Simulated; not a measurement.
The calculation used an electronic-structure code, DFT PBE, scalar-relativistic, plane waves, PAW. All cells share a 420 eV cutoff and Γ-centred k meshes spaced about 0.3 Å⁻¹ or finer (0.25 for metals, 2π included). No spin polarisation in the final relaxations.

All energies are static (0 K, no zero-point motion). All come from trial cells, and lower structures may exist.

Question: Which of these relaxed structures of Si₄C is the lowest in energy?
1.

```
CELL_PARAMETERS angstrom
-3.97096 3.97096 2.52528
3.97096 -3.97096 2.52528
3.97096 3.97096 -2.52528
ATOMIC_POSITIONS crystal
Si 0.45168 0.85669 0.22836
Si 0.14331 0.37167 0.59499
Si 0.12167 0.02667 0.72836
Si 0.62833 0.22333 0.77164
Si 0.60669 0.87833 0.90501
Si 0.77667 0.54832 0.40501
Si 0.29832 0.39331 0.27164
Si 0.97333 0.70168 0.09499
C 0.75000 0.25000 0.50000
C 0.00000 0.00000 0.00000
```

2.

```
CELL_PARAMETERS angstrom
-1.76738 1.76738 12.76915
1.76738 -1.76738 12.76915
1.76738 1.76738 -12.76915
ATOMIC_POSITIONS crystal
Si 0.53917 0.03917 0.50000
Si 0.59683 0.59683 0.00000
Si 0.15317 0.65317 0.50000
Si 0.21083 0.21083 0.00000
Si 0.78917 0.78917 0.00000
Si 0.34683 0.84683 0.50000
Si 0.40317 0.40317 0.00000
Si 0.96083 0.46083 0.50000
C 0.75000 0.25000 0.50000
C 0.00000 0.00000 0.00000
```

3.

```
CELL_PARAMETERS angstrom
1.76963 1.02170 14.85994
-1.76963 1.02170 14.85994
0.00000 -2.04339 14.85994
ATOMIC_POSITIONS crystal
Si 0.21074 0.21074 0.21074
Si 0.15795 0.15795 0.15795
Si 0.98792 0.98792 0.98792
Si 0.59912 0.59912 0.59912
Si 0.39566 0.39566 0.39566
Si 0.34330 0.34330 0.34330
Si 0.80314 0.80314 0.80314
Si 0.75058 0.75058 0.75058
C 0.94497 0.94497 0.94497
C 0.55662 0.55662 0.55662
```

Answer: 1. It has Si and C ordered on diamond sites, space group I4_1/a (No. 88); the next, 2, with Si and C ordered on diamond sites, space group I4_1/amd (No. 141), lies 172 meV/atom higher. Counting Si atoms around C (those within 1.25 times the shortest such distance or 1.15 times the sum of covalent radii), the lowest and the next both have C 4. The lowest holds Si–Si bonds in all directions (shortest 2.34 Å); the next holds Si–Si nets (shortest 2.28 Å). Even the lowest lies +0.10 eV/atom against the elements.

The k mesh leaves some 4 meV/atom of noise in the energy of each metallic cell. With atoms moved at random, I4_1/a came back. Without a clear test, and held by symmetry: I4_1/amd and R3m. Some candidate types were left out of the draw beforehand, so a known form may be missing.

Cost: 6 of the runs behind this (PBE cell relaxation; inputs of 10 atoms) took 42 s to 6.8 min of wall time each (median 74 s), on one thread of Intel Xeon at 2.7 GHz. Launch command: `dft run input.yaml --threads 1 --pin off --max-ram 2560MiB --backend cpu --events-out ev --progress --plain --runs-dir out`. The hosts were shared, and the program was a development build.
